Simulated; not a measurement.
**KCl: forces, levels, charges and fields**

Aim: for KCl, a known structure type filled with other elements, at an estimated volume, find gap or metal, charges, bonding, and the stress on the cell. The atoms and the cell stay fixed.

Computed, not measured: unnamed code, DFT, r2SCAN, no spin polarisation, plane waves, PAW.

**What was measured.**

A printed reference work, monograph reports, for a bulk crystal of KCl: band gap 8.68 eV.

The results are compared with them further down.

## 1. Geometry

The structure is cubic, space group Fm-3m (No. 225). The conventional cell has a = 6.567 Å, b = 6.567 Å, c = 6.567 Å, α = 90.00°, β = 90.00°, γ = 90.00°. K (site symmetry m-3m) has 6 Cl at 3.28 Å as nearest neighbours. Cl (site symmetry m-3m) is surrounded by 6 K at 3.28 Å.

In its conventional cell, by symmetry (the run takes the cell typed in the input):

```cif
data_structure
_symmetry_space_group_name_H-M 'Fm-3m'
_symmetry_Int_Tables_number 225
_cell_length_a 6.5668
_cell_length_b 6.5668
_cell_length_c 6.5668
_cell_angle_alpha 90.000
_cell_angle_beta 90.000
_cell_angle_gamma 90.000
_cell_volume 283.18
loop_
_atom_site_label
_atom_site_type_symbol
_atom_site_symmetry_multiplicity
_atom_site_Wyckoff_symbol
_atom_site_fract_x
_atom_site_fract_y
_atom_site_fract_z
_atom_site_occupancy
K1 K 4 a 0.00000 0.00000 0.00000 1
Cl1 Cl 4 b 0.50000 0.00000 0.00000 1
```

It is a restart: the density comes from an earlier run on this cell.

## 2. The calculation

input.yaml

```yaml
crystal:
  lattice:
    - [0.0, 3.283394, 3.283394]
    - [3.283394, 0.0, 3.283394]
    - [3.283394, 3.283394, 0.0]
  atoms:
    - { symbol: K, position: [0.0, 0.0, 0.0] }
    - { symbol: Cl, position: [0.5, 0.5, 0.5] }
  symmetry: { tolerance: 0.0003 }
kpoints:
  mp_grid: { grid: [7, 7, 7], shift: [0, 0, 0] }
  band_path:
    path:
      - [0.0, 0.0, 0.0]
      - [0.5, 0.0, 0.5]
      - [0.625, 0.25, 0.625]
      - [0.375, 0.375, 0.75]
      - [0.0, 0.0, 0.0]
      - [0.5, 0.5, 0.5]
      - [0.5, 0.25, 0.75]
      - [0.5, 0.0, 0.5]
    npoints: 8
magnetization:
  spin_polarized: false
scf:
  occupations: { method: methfessel_paxton, width: 0.0105 }
  lower_state_search: "off"
  max_iter: 200
hamiltonian:
  pseudopotentials: { kind: paw }
  xc: r2scan
basis:
  ecutwfc: 500
  fft_grid_basis: typed
output:
  forces: true
  stress: true
  eigenvalues: true
  bader: true
  populations: true
  elf: true
  write_potential: true
  volumetric_format: npy
  dos:
    e_range: [-12, 8]
    de: 0.05
    projected: { site_lists: { Cl: [Cl], K: [K] } }
checkpoint:
  read: saved_state
```

What it wrote (excerpt; [...] marks lines left out):

```text
Warning: RAYON_NUM_THREADS=1 ignored (pool sized by the plan → 1); use --threads N
[...]
Pseudopotentials: kind: paw
Pseudopotential: K, paw, valence charge 9, recommended cutoff 500 eV (meta_gga), K.paw
Pseudopotential: Cl, paw, valence charge 7, recommended cutoff 500 eV (meta_gga), Cl.paw
Functional definition: r2SCAN
[...]
Crystal: 2 atoms, lattice volume = 70.794 Å³
Basis set: ecut = 500 eV, 1807 PW (Γ), exchange–correlation on 144×144×144 points (64 copies of the dense FFT grid, shifted against one another)
Bands: 12, of which v1, the nominal top of the filled ones, is band 8 counted from 1 (7 counted from 0)
Symmetry: 48 space group operations
Space group: Fm-3m (ITA 225), of the structure as read, at distance tolerance 1.2e-3 Å
k-points: 20 of 343
[...]
SCF iter   1: F=—  HF=-2630.418430 eV  |F-HF|=—  |Δ(HF+E_count)|=         —  Δρ=4.65e-4  dr2=3.30e-5  dr2_τ=4.71e-5  ethr=1.04e-6  ⟨swp⟩=3.0  Hψ=2258  notcnv=0
[...]
SCF iter   5: F=-2630.419473 eV  HF=-2630.419473 eV  |F-HF|=2.47e-8  |Δ(HF+E_count)|=   7.07e-7  S|Δr|=    0.00e0  Δρ=2.70e-6  dr2=3.21e-9  dr2_τ=7.38e-10  ethr=4.31e-10  ⟨swp⟩=9.0  Hψ=1670  notcnv=0
[...]
NSCF: frozen V_eff on 57 k-points
SCF converged after 5 iterations
Stability not checked: this state was not tested for a lower state beside it, because cold or Methfessel-Paxton smearing, or corrected tetrahedra, fill the levels in a way that the test cannot read (fill_not_monotonic; see scf.lower_state_search)
Free energy (F): -2630.419473 eV
[...]
E sigma→0 (E₀):  -2630.419473 eV
Fermi energy:    2.361926 eV
Step filling:    the computed levels leave a gap of 5.4079 eV = 515.0 smearing widths at the electron count; against every level under it full and every level over it empty, smearing changes F+E_penalty+E_count by +0.00e0 meV and its σ→0 estimate by +0.00e0 meV
[...]
--- Forces (eV/Å), atoms counted from 1 ---
  atom   1  K     -0.00000000     0.00000000     0.00000000
  atom   2  Cl     0.00000000    -0.00000000    -0.00000000
[...]
--- Stress (GPa, compression-positive) ---
       -1.784145       0.000000      -0.000000
        0.000000      -1.784145      -0.000000
       -0.000000       0.000000      -1.784145
  P = ⅓ Tr σ = -1.7841 GPa (-17.841 kbar)
--- Band table (eV; the first three rows and the last of 20) ---
  k-point 0: bands = ["-28.8743", "-12.8757", "-11.5607", "-11.5607", "-11.5607", "-0.3420", "-0.3420", "-0.3420", "5.0658", "8.5913", "8.5913", "8.5913"]
[...]
--- Löwdin populations: 2 sites ---
  site symbol       q [e]
     0      K      8.2191
     1     Cl      7.7312
  spilling = 0.003106 (of n_electrons = 16.000000)
--- Bader charges: 2 sites ---
  site symbol  charge [e]  shift [e]
     0      K      0.8737     0.0000
     1     Cl     -0.8737     0.0000
  estimated error of the sums over rays = 8.3e-5 e
```

Run time: 7.9 s. Hardware: 1 thread of an x86-64 CPU, shared host; peak memory 0.56 GiB.

## 3. Forces and stress

All forces vanish by the symmetry of the sites.

Principal stresses (compression positive): -1.78, -1.78, -1.78 GPa; their mean, the pressure, is -1.78 GPa.

## 4. Bands along the path

From bands.tsv, levels at the corners of the path, in eV from the valence-band top on the mesh:

| point | band 6 | band 7 | band 8 | band 9 | band 10 | band 11 |
| --- | --- | --- | --- | --- | --- | --- |
| Γ | 0.00 | 0.00 | 0.00 | 5.41 | 8.93 | 8.93 |
| X | -0.58 | -0.20 | -0.20 | 7.10 | 8.62 | 9.93 |
| U | -0.49 | -0.44 | -0.23 | 7.71 | 9.20 | 9.50 |
| K | -0.49 | -0.44 | -0.23 | 7.71 | 9.20 | 9.50 |
| Γ | 0.00 | 0.00 | 0.00 | 5.41 | 8.93 | 8.93 |
| L | -0.84 | -0.24 | -0.24 | 7.74 | 8.73 | 10.87 |
| W | -0.41 | -0.41 | -0.37 | 8.37 | 8.37 | 9.75 |
| X | -0.58 | -0.20 | -0.20 | 7.10 | 8.62 | 9.93 |

The same bands between the corners:

```
distance (1/Å)  band 8  band 9
          0.00    0.00    5.41
          0.24   -0.04    5.83
          0.48   -0.11    6.78
          0.72   -0.17    7.28
          0.96   -0.20    7.10
          1.04   -0.20    7.15
          1.13   -0.21    7.28
          1.21   -0.22    7.48
          1.30   -0.23    7.71
          1.44   -0.26    7.94
          1.59   -0.30    8.28
          1.73   -0.26    7.94
          1.88   -0.23    7.71
          2.13   -0.24    7.98
          2.39   -0.16    6.98
          2.64   -0.04    5.89
          2.90    0.00    5.41
          3.10   -0.04    5.74
          3.31   -0.12    6.55
          3.52   -0.20    7.40
          3.72   -0.24    7.74
          3.89   -0.24    7.84
          4.06   -0.25    8.07
          4.23   -0.30    8.28
          4.40   -0.37    8.37
          4.52   -0.33    7.86
          4.64   -0.26    7.45
          4.76   -0.22    7.19
          4.88   -0.20    7.10
```

## 5. Density of states

States per cell by energy window, from dos.tsv and pdos.tsv (tetrahedra; eV from the Fermi level):

| from | to | total | Cl p | K s |
| --- | --- | --- | --- | --- |
| -3.5 | -3.0 | 2.42 | 2.26 | 0.13 |
| -3.0 | -2.5 | 3.57 | 3.55 | 0.00 |
| -2.5 | -2.0 | 0.00 | 0.00 | 0.00 |
| -2.0 | -1.5 | 0.00 | 0.00 | 0.00 |
| -1.5 | -1.0 | 0.00 | 0.00 | 0.00 |
| -1.0 | -0.5 | 0.00 | 0.00 | 0.00 |
| -0.5 | 0.0 | 0.00 | 0.00 | 0.00 |
| 0.0 | 0.5 | 0.00 | 0.00 | 0.00 |
| 0.5 | 1.0 | 0.00 | 0.00 | 0.00 |
| 1.0 | 1.5 | 0.00 | 0.00 | 0.00 |
| 1.5 | 2.0 | 0.00 | 0.00 | 0.00 |
| 2.0 | 2.5 | 0.00 | 0.00 | 0.00 |
| 2.5 | 3.0 | 0.00 | 0.00 | 0.00 |
| 3.0 | 3.5 | 0.06 | 0.00 | 0.05 |
| 3.5 | 4.0 | 0.12 | 0.01 | 0.10 |
| 4.0 | 4.5 | 0.21 | 0.01 | 0.16 |

On the mesh the valence top lies at -2.70 eV and the conduction bottom at 2.70 eV on this scale.

## 6. Charges

By element, from the tables in the log (a charge is positive for electrons lost): Löwdin charges also hold the electrons that the projection spills.

| element | atoms | Bader charge (e) | Bader volume (Å³) | Löwdin charge (e) |
| --- | --- | --- | --- | --- |
| K | 1 | +0.87 | 23.8 | +0.78 |
| Cl | 1 | -0.87 | 44.5 | -0.73 |

## 7. Fields in real space

Maps in the plane spanned by b and c at height 0.500 along a (axes of the input's cell), one cell: b runs left to right (14 points from zero), c bottom to top (14 points), 60° apart. Inside the augmentation spheres the fields are the smooth ones.

Valence density. Ten steps from '0' (0.00 e/Å³) to '9' (1.76 e/Å³), finer at the low end (step k begins (100^(k/10) - 1)/99 of the way up):
```
11222221100000
12234432210000
12356665321000
12467887642100
12468999864210
12368999986321
11257990997521
11236899998632
10124689998642
10012467887642
10001235666532
10000122344322
10000011222221
11111111111111
```

ELF. Ten even steps from '0' (0.00) to '9' (0.87):
```
00123210000000
01467764100000
02689998620000
03799999973000
02799999997200
01699966999610
00489961699840
00169996699961
00027999999972
00003799999973
00000268999862
00000014677641
00000000123210
00000000000000
```

Atoms within 0.2 Å of the plane, in fractions of b and c: Cl at (0.50, 0.50).

Scans along the contacts give these minima of the density:

| contact | length (Å) | minimum at (fraction) | density (e/Å³) | ELF |
| --- | --- | --- | --- | --- |
| K1–Cl2 | 3.283 | 0.47 | 0.062 | 0.03 |

```
fraction  K1–Cl2
     0.2    2.06
     0.3   0.464
     0.4  0.0934
     0.5  0.0687
     0.6   0.181
     0.7   0.584
     0.8    1.57
```

(Smooth valence density in e/Å³ at fractions of each contact.)

## 8. Results

```
                                      quantity                value
                                 largest force           0.000 eV/Å
                                      pressure             -1.8 GPa
formation energy (elements from separate runs)        -2.21 eV/atom
                           gap (mesh and path)      5.41 eV, direct
                                 Bader charges  K +0.87, Cl -0.87 e
```

The levels show a gap of 5.41 eV, direct at the points sampled; within 0.7 eV of the edges the states project mainly on Cl p (97 %) below and K s (81 %) and Cl s (13 %) above. Gaps from semilocal functionals tend to lie below the measured ones. At the density minimum between K and Cl (3.28 Å) the ELF is 0.03 and the density 0.06 e/Å³, a closed-shell (ionic or weak) contact. By Bader's partition K gives up most (+0.87 e) and Cl takes most (-0.87 e). Set against separate runs on the elements (K bcc, Cl2 molecule), it forms at -2.21 eV per atom, a bound cell by that test.

A measured gap of KCl is 8.68 eV (a printed reference work, monograph); the calculated 5.41 eV misses it by -37.7 %. The calculation is for zero temperature, without spin-orbit coupling, at a pressure of -1.8 GPa, and reads a Kohn-Sham gap on the points sampled.
